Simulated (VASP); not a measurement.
# OC3ClH7 in VASP: settings compared

One molecule, OC3ClH7, is run at these levels: PBE+D3(BJ), PBE, RPBE; tasks: relaxation of the atoms, single point.

Program: VASP 6.6.1. These are calculated values, not measurements. Logs are shortened: lines on timing, memory, paths and dates and some standing lists are left out, and cuts for length are marked.

## (1) The structure

The cell holds a molecule in a box, 12 atoms: a = 15.189 Å, b = 15.689 Å, c = 16.189 Å, α = 90.00°, β = 90.00°, γ = 90.00°.

## (2) Relaxation of the atoms, PBE+D3(BJ)

INCAR

```
SYSTEM = H7C3ClO
PREC = Accurate
ENCUT = 400
EDIFF = 1E-6
ISMEAR = 0
SIGMA = 0.01
LREAL = .False.
LASPH = .True.
NELM = 60
ALGO = Normal
ISIF = 2
LWAVE = .False.
LCHARG = .False.
GGA = PE
IVDW = 12
IBRION = 2
NSW = 120
EDIFFG = -0.03
ISYM = 0
```

KPOINTS

```
Automatic mesh
0
Gamma
  1 1 1
  0 0 0
```

POSCAR

```
H7C3ClO
1.0
   15.1893732381      0.0000000000      0.0000000000
    0.0000000000     15.6893732381      0.0000000000
    0.0000000000      0.0000000000     16.1893732381
O C Cl H
1 3 1 7
Selective dynamics
Direct
    0.5646973735      0.6235944533      0.5528893092  F F F
    0.5552691294      0.5532998357      0.4999714069  T T T
    0.4742737558      0.4991418596      0.5210402174  T T T
    0.4694326487      0.4204812310      0.4666286034  T T T
    0.3734985972      0.3594924869      0.4904510550  T T T
    0.5125103215      0.6583809872      0.5495629452  T T T
    0.6152719980      0.5157937330      0.5079558347  T T T
    0.5516750394      0.5741494129      0.4351641180  T T T
    0.4147082161      0.5372999969      0.5126273346  T T T
    0.4778641769      0.4802657061      0.5858502218  T T T
    0.4648990298      0.4375046511      0.4014753937  T T T
    0.5258997137      0.3788380917      0.4763835600  T T T
```

Potentials or basis: VASP PAW PBE potentials, release 64 (O, C, Cl, H).

Run with:

```sh
$ cat potpaw_PBE.64/O/POTCAR potpaw_PBE.64/C/POTCAR potpaw_PBE.64/Cl/POTCAR potpaw_PBE.64/H/POTCAR > POTCAR
$ mpirun -np 4 vasp_gam > vasp.out
```

OUTCAR:

```text
SYSTEM = H7C3ClO
   PREC = Accurate
   ENCUT = 400
   EDIFF = 1E-6
   ISMEAR = 0
   LREAL = .False.
   LASPH = .True.
   NELM = 60
   ISIF = 2
   GGA = PE
   IVDW = 12
   IBRION = 2
   NSW = 120
   EDIFFG = -0.03
   ISYM = 0
 IVDW          = 12

 ion  position               nearest neighbor table
   1  0.565  0.624  0.553-   6 0.96   2 1.40
   2  0.555  0.553  0.500-   7 1.09   8 1.10   1 1.40   3 1.53
   3  0.474  0.499  0.521-  10 1.09   9 1.09   4 1.52   2 1.53
   4  0.469  0.420  0.467-  12 1.09  11 1.09   3 1.52   5 1.79
   5  0.373  0.359  0.490-   4 1.79
   6  0.513  0.658  0.550-   1 0.96
   7  0.615  0.516  0.508-   2 1.09
   8  0.552  0.574  0.435-   2 1.10
   9  0.415  0.537  0.513-   3 1.09
  10  0.478  0.480  0.586-   3 1.09
  11  0.465  0.438  0.401-   4 1.09
  12  0.526  0.379  0.476-   4 1.09

IMPORTANT INFORMATION: All symmetrisations will be switched off!
NOSYMM: (Re-)initialisation of all symmetry stuff for point group C_1.

----------------------------------------------------------------------------------------

                                     Primitive cell

  volume of cell :    3858.1178

  direct lattice vectors                    reciprocal lattice vectors
    15.189373238  0.000000000  0.000000000     0.065835501  0.000000000  0.000000000
     0.000000000 15.689373238  0.000000000     0.000000000  0.063737409  0.000000000
     0.000000000  0.000000000 16.189373238     0.000000000  0.000000000  0.061768914

  length of vectors
    15.189373238 15.689373238 16.189373238     0.065835501  0.063737409  0.061768914

  position of ions in fractional coordinates (direct lattice)
     0.564697374  0.623594453  0.552889309
     0.555269129  0.553299836  0.499971407
     0.474273756  0.499141860  0.521040217
     0.469432649  0.420481231  0.466628603
     0.373498597  0.359492487  0.490451055
     0.512510322  0.658380987  0.549562945
     0.615271998  0.515793733  0.507955835
     0.551675039  0.574149413  0.435164118
     0.414708216  0.537299997  0.512627335
     0.477864177  0.480265706  0.585850222
     0.464899030  0.437504651  0.401475394
     0.525899714  0.378838092  0.476383560

  ion indices of the primitive-cell ions
   primitive index   ion index
                 1           1
                 2           2
                 3           3
                 4           4
                 5           5
                 6           6
                 7           7
                 8           8
                 9           9
                10          10
                11          11
                12          12

----------------------------------------------------------------------------------------

 KPOINTS: Automatic mesh

Automatic generation of k-mesh.
 Grid dimensions read from file:
 generate k-points for:    1    1    1

 Generating k-lattice:

  Cartesian coordinates                     Fractional coordinates (reciprocal lattice)
     0.065835501  0.000000000  0.000000000     1.000000000  0.000000000  0.000000000
     0.000000000  0.063737409  0.000000000     0.000000000  1.000000000  0.000000000
     0.000000000  0.000000000  0.061768914     0.000000000  0.000000000  1.000000000

  Length of vectors
     0.065835501  0.063737409  0.061768914

  Shift w.r.t. Gamma in fractional coordinates (k-lattice)
     0.000000000  0.000000000  0.000000000

 Subroutine IBZKPT returns following result:
 ===========================================

 Found      1 irreducible k-points:

 Following reciprocal coordinates:
            Coordinates               Weight
  0.000000  0.000000  0.000000      1.000000
   k-points           NKPTS =      1   k-points in BZ     NKDIM =      1   number of bands    NBANDS=     24
   number of dos      NEDOS =    301   number of ions     NIONS =     12
   total plane-waves  NPLWV = ******
   dimension x,y,z NGX =   100 NGY =  108 NGZ =  108
   dimension x,y,z NGXF=   200 NGYF=  216 NGZF=  216
   ions per type =               1   3   1   7
   NGX,Y,Z   is equivalent  to a cutoff of  10.94, 11.44, 11.09 a.u.
   NGXF,Y,Z  is equivalent  to a cutoff of  21.89, 22.89, 22.18 a.u.
 SYSTEM =  H7C3ClO
   PREC   = accura    normal or accurate (medium, high low for compatibility)
   ISTART =      0    job   : 0-new  1-cont  2-samecut
   ICHARG =      2    charge: 1-file 2-atom 10-const
   ISPIN  =      1    spin polarized calculation?
   LNONCOLLINEAR =      F non collinear calculations
   LSORBIT =      F    spin-orbit coupling
   LASPH  =      T    aspherical Exc in radial PAW
   ENCUT  =  400.0 eV  29.40 Ry    5.42 a.u.  24.77 25.59 26.40*2*pi/ulx,y,z
   NELM   =     60;   NELMIN=  2; NELMDL= -5     # of ELM steps
   EDIFF  = 0.1E-05   stopping-criterion for ELM
   LREAL  =      F    real-space projection
   EDIFFG = -.3E-01   stopping-criterion for IOM
   NSW    =    120    number of steps for IOM
   IBRION =      2    ionic relax: 0-MD 1-quasi-New 2-CG
   NFREE  =      1    steps in history (QN), initial steepest desc. (CG)
   ISIF   =      2    stress and relaxation
   ISYM   =      0    0-nonsym 1-usesym 2-fastsym
   POTIM  = 0.5000    time-step for ionic-motion
   TEBEG  =    0.0;   TEEND  =   0.0 temperature during run
   PSTRESS=    0.0 pullay stress
   NELECT =      32.0000    total number of electrons
   NUPDOWN=      -1.0000    fix difference up-down
   EMIN   =  10.00;   EMAX   =-10.00  energy-range for DOS
   EFERMI =   0.00;   METHOD = LEGACY
   ISMEAR =     0;   SIGMA  =   0.01  broadening in eV -4-tet -1-fermi 0-gaus
   EFERMI_NEDOS =   21; number of points for ismear=-14 and -15
   IALGO  =     38    algorithm
   IMIX   =      4    mixing-type and parameters
     AMIX     =   0.40;   BMIX     =  1.00
     AMIX_MAG =   1.60;   BMIX_MAG =  1.00
  volume/ion in A,a.u.               =     321.51      2169.66
  Fermi-wavevector in a.u.,A,eV,Ry     =   0.331385  0.626227  1.494139  0.109816
  Thomas-Fermi vector in A             =   1.227497
   LORBIT       =      0    0 simple, 1 ext, 2 COOP (PROOUT), +10 PAW based schemes
   GGA     = PE    functional components
   LHFCALC =     F    Hartree Fock is set to
   AEXX    =    0.0000 exact exchange contribution
   IVDW    =    12    specifies the selected vdW correction
   LEPSILON=     F    determine dielectric tensor
   LRPA    =     F    only Hartree local field effects (RPA)
 conjugate gradient relaxation of ions
 non-spin polarized calculation
 Gauss-broadening in eV      SIGMA  =   0.01
  energy-cutoff  :      400.00
  volume of cell :     3858.12
 maximum number of plane-waves:     35062
 NGX is ok and might be reduce to    98
   NGX = 49   NGY = 51   NGZ = 53

--------------------------------------- Ionic step        1  -------------------------------------------

 number of electron      32.0000008 magnetization

 Free energy of the ion-electron system (eV)
  ---------------------------------------------------
  ext. energy  EPLUGINS =         0.00000000
  ---------------------------------------------------
  free energy    TOTEN  =       -61.88301656 eV

  energy without entropy =      -61.88301656  energy(sigma->0) =      -61.88301656

------------------------ aborting loop because EDIFF is reached ----------------------------------------

 Edisp (eV)   -0.24077

 E8    (eV) :    -0.0696

  FORCE on cell =-STRESS in cart. coord.  units (eV):
  Direction    XX          YY          ZZ          XY          YZ          ZX
  --------------------------------------------------------------------------------------
  -------------------------------------------------------------------------------------
  Total      -0.32624     0.24239    -0.19105    -0.15553     0.58421     0.20695
  in kB      -0.13548     0.10066    -0.07934    -0.06459     0.24261     0.08594
  external pressure =       -0.04 kB  Pullay stress =        0.00 kB
[... 127 lines left out ...]
  FREE ENERGIE OF THE ION-ELECTRON SYSTEM (eV)
  ---------------------------------------------------
  free  energy   TOTEN  =       -62.1376911520 eV

  energy  without entropy=      -62.1376911520  energy(sigma->0) =      -62.13769115

[... ionic steps 4 to 20 ...]

--------------------------------------- Ionic step       21  -------------------------------------------

 number of electron      32.0000011 magnetization

------------------------ aborting loop because EDIFF is reached ----------------------------------------

 Edisp (eV)   -0.23935

 E8    (eV) :    -0.0691
[... 89 lines left out ...]
  energy  without entropy=      -62.1496692005  energy(sigma->0) =      -62.14966920

--------------------------------------- Ionic step       23  -------------------------------------------

 number of electron      32.0000010 magnetization

 Free energy of the ion-electron system (eV)
  ---------------------------------------------------
  ext. energy  EPLUGINS =         0.00000000
  ---------------------------------------------------
  free energy    TOTEN  =       -61.91047421 eV

  energy without entropy =      -61.91047421  energy(sigma->0) =      -61.91047421

 E-fermi :  -6.2854     XC(G=0):  -0.4712

 val. band max:       -6.3381290178   @ k =   0.0000   0.0000   0.0000
 cond. band min:      -0.7336653176   @ k =   0.0000   0.0000   0.0000
 fundamental gap:      5.6044637002
 Fermi energy:        -6.2854495855

 k-point     1 :       0.0000    0.0000    0.0000
  band No.  band energies     occupation
      1     -25.5813      2.00000
      2     -21.4024      2.00000
      3     -19.1187      2.00000
      4     -16.4060      2.00000
      5     -14.9633      2.00000
      6     -12.6672      2.00000
[... 59 lines left out ...]
  FREE ENERGIE OF THE ION-ELECTRON SYSTEM (eV)
  ---------------------------------------------------
  free  energy   TOTEN  =       -62.1497765430 eV

  energy  without entropy=      -62.1497765430  energy(sigma->0) =      -62.14977654

 reached required accuracy - stopping structural energy minimisation
```

Wall time 9.9 min (4 MPI ranks of Intel Xeon 6975P-C (Granite Rapids), shared host); peak memory 0.74 GiB.

Results:

- Free energy: -62.1498 eV
- Energy gained by relaxing: 2.2 meV/atom
- Ionic steps: 23
- Gap between the frontier levels: 5.60 eV
- Dispersion energy per atom: -0.020 eV

The path:
| step | energy change (eV) | largest force (eV/Å) | pressure (GPa) |
| --- | --- | --- | --- |
| 1 | 0.0000 | 0.8705 | 0.00 |
| 2 | 0.0309 | 1.7050 | -0.06 |
| 3 | -0.0139 | 0.6332 | -0.03 |
| 4 | -0.0177 | 0.4595 | -0.05 |
| 5 | -0.0180 | 0.4871 | -0.04 |
| 6 | -0.0210 | 0.3325 | -0.05 |
| 7 | -0.0211 | 0.3094 | -0.06 |
| 8 | -0.0227 | 0.2501 | -0.06 |
| 9 | -0.0227 | 0.2445 | -0.06 |
| 10 | -0.0238 | 0.1741 | -0.05 |
| 11 | -0.0239 | 0.1608 | -0.05 |
| 12 | -0.0243 | 0.1365 | -0.05 |
| 13 | -0.0243 | 0.1314 | -0.05 |
| 14 | -0.0247 | 0.1148 | -0.05 |
| 15 | -0.0248 | 0.1026 | -0.05 |
| 16 | -0.0250 | 0.0975 | -0.06 |
| 17 | -0.0253 | 0.0808 | -0.06 |
| 18 | -0.0254 | 0.0724 | -0.06 |
| 19 | -0.0255 | 0.0826 | -0.06 |
| 20 | -0.0257 | 0.0755 | -0.06 |
| 21 | -0.0259 | 0.0544 | -0.06 |
| 22 | -0.0259 | 0.0491 | -0.06 |
| 23 | -0.0260 | 0.0207 | -0.06 |

Final structure:
```cif
data_structure
_symmetry_space_group_name_H-M 'P 1'
_symmetry_Int_Tables_number 1
_cell_length_a 15.1894
_cell_length_b 15.6894
_cell_length_c 16.1894
_cell_angle_alpha 90.000
_cell_angle_beta 90.000
_cell_angle_gamma 90.000
_cell_volume 3858.12
loop_
_atom_site_label
_atom_site_type_symbol
_atom_site_fract_x
_atom_site_fract_y
_atom_site_fract_z
_atom_site_occupancy
O1 O 0.56470 0.62359 0.55289 1
C1 C 0.55469 0.55203 0.49899 1
C2 C 0.47407 0.49805 0.52047 1
C3 C 0.46818 0.41921 0.46638 1
Cl1 Cl 0.37218 0.35656 0.48919 1
H1 H 0.51209 0.65875 0.54825 1
H2 H 0.61537 0.51450 0.50670 1
H3 H 0.55164 0.57288 0.43370 1
H4 H 0.41396 0.53661 0.51254 1
H5 H 0.47765 0.47965 0.58597 1
H6 H 0.46389 0.43572 0.40060 1
H7 H 0.52505 0.37710 0.47565 1
```

Caveat: the cutoff is under 1.25 times the usual one of these potentials, so pressure, stress and relaxed cells hold a basis-set (Pulay) error.

[end of part 1 of 2]
